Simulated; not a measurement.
Theory: DFT PBE, scalar-relativistic, plane waves, PAW. All cells share a 420 eV cutoff and Γ-centred k meshes spaced at most about 0.3 Å⁻¹ (about 0.25 or finer for metals, 2π included). No spin polarisation in the final relaxations.

These are static total energies at zero pressure. All come from trial cells, and lower structures may exist.

**Question.** Order these relaxed structures of ScTeAs₃ by energy, lowest first, with the energy over the lowest of them.
A.

```xyz
5
Lattice="5.8697 0.0000 0.0000 -2.9348 5.0833 0.0000 0.0000 0.0000 5.3007" Properties=species:S:1:pos:R:3 pbc="T T T"
Sc    0.0000    0.0000    2.6504
Te    0.0000    0.0000    0.0000
As    2.9348    0.0000    0.0000
As   -1.4674    2.5416    0.0000
As    1.4674    2.5416    0.0000
```

B.

```xyz
10
Lattice="4.9889 0.0000 0.0000 -2.4945 4.3206 0.0000 0.0000 0.0000 11.1536" Properties=species:S:1:pos:R:3 pbc="T T T"
Sc    0.0000    0.0000    0.0000
Sc    0.0000    0.0000    5.5768
Te    0.0000    2.8804    2.7884
Te    2.4945    1.4402    8.3652
As    0.0000    0.0000    2.7884
As    0.0000    0.0000    8.3652
As    0.0000    2.8804   11.0113
As    2.4945    1.4402    5.4345
As    0.0000    2.8804    5.7191
As    2.4945    1.4402    0.1423
```

C.

```xyz
5
Lattice="4.3365 0.0000 0.0000 -2.1682 3.7555 0.0000 0.0000 0.0000 7.5565" Properties=species:S:1:pos:R:3 pbc="T T T"
Sc    2.1682    1.2518    1.5653
Te    0.0000    2.5037    5.8028
As    0.0000    0.0000    0.4755
As    0.0000    2.5037    2.8881
As    2.1682    1.2518    4.3814
```

D.

```xyz
5
Lattice="5.1206 0.0000 0.0000 0.0000 5.1206 0.0000 0.0000 0.0000 5.1206" Properties=species:S:1:pos:R:3 pbc="T T T"
Sc    2.5603    2.5603    2.5603
Te    0.0000    0.0000    0.0000
As    0.0000    2.5603    2.5603
As    2.5603    0.0000    2.5603
As    2.5603    2.5603    0.0000
```

**Answer.** C (0 meV/atom), B (56 meV/atom), D (490 meV/atom), A (766 meV/atom). Forms: C P3m1; B P6_3/mmc; D cubic perovskite type, Pm-3m; A P6/mmm. Counting As or Te atoms around Sc (for each partner element, those within 1.25 times its shortest distance or 1.15 times the sum of covalent radii, where it is the nearest in units of that sum or under 1.3): C has Sc 7; B has Sc 8; D has Sc 6; A has Sc 2.

Weakly bound directions are ill-defined at this level, which has no dispersion term (P3m1), and this can change margins and order among such cells. These runs have no spin–orbit coupling, which can matter for Te. A magnetic state wasn't ruled out in cells without spin, among them P6_3/mmc. Cells relaxed within their symmetry can be saddle points. Some types were kept out of the candidates beforehand, so the set may lack a known form.

Time and hardware: 4 of the runs behind this (PBE cell relaxation; inputs of 5 to 10 atoms) took 87 s to 8.7 min of wall time each, on one thread of Intel Xeon at 2.5 GHz (Skylake/Cascade Lake). Launch command: `dft run input.yaml --threads 1 --pin off --max-ram 2560MiB --backend cpu --events-out ev --progress --plain --runs-dir out`. The hosts were shared, and the program was a development build.
